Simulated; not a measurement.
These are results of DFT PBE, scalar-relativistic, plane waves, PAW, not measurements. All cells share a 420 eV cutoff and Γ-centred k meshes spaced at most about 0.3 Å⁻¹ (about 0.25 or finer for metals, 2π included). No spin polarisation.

These are static total energies at zero pressure.

Compare these two cells of InBi3O, each relaxed at this level.

A. Space group I4mm (No. 107), tetragonal, a = 6.329 Å, c = 7.364 Å. Around In lie 1 O at 2.02 Å and 5 Bi at 3.18–3.27 Å; Bi on a site of symmetry 2mm has 2 In at 3.18 Å, 2 Bi at 3.24 Å, 2 O at 3.45 Å, 2 Bi at 3.68 Å and 2 O at 3.92 Å; Bi on a site of symmetry 4mm is surrounded by 1 O at 2.07 Å, 4 Bi at 3.24 Å and 1 In at 3.27 Å; O has 1 In at 2.02 Å, 1 Bi at 2.07 Å, 4 Bi at 3.45 Å and 4 Bi at 3.92 Å.

B. Space group Pm-3m (No. 221), cubic, a = 5.060 Å. Around In lie 12 Bi at 3.58 Å; around Bi lie 2 O at 2.53 Å, 4 In at 3.58 Å and 8 Bi at 3.58 Å; O is surrounded by 6 Bi at 2.53 Å.

Question: Which would you expect to be lower, and how large is the difference?

Answer: A is lower, by 21 meV/atom. A has space group I4mm (No. 107), 29.5 Å³/atom and no gap on its mesh; B has the antiperovskite type, space group Pm-3m (No. 221), 25.9 Å³/atom and no gap. Counting Bi or In atoms around O (for each partner element, those within 1.25 times its shortest distance or 1.15 times the sum of covalent radii, where it is the nearest in units of that sum or under 1.3; the shortest distance is added where it exceeds 1.18 times the sum of covalent radii), A has O 2 and B has O 6 from 2.5 Å. The lower one is the more open, so pressure narrows the difference. Both come from invented guesses. The lowest form computed isn't among them: it has space group P4/nmm (No. 129), 25.5 Å³/atom and lies 237 meV/atom below the best shown.

The k mesh leaves some 4 meV/atom of noise in the energy of each metallic cell. Spin–orbit coupling, which can matter for Bi, is left out. Cells relaxed within their symmetry can be saddle points. Some candidate types were left out of the draw beforehand, so a known form may be missing.
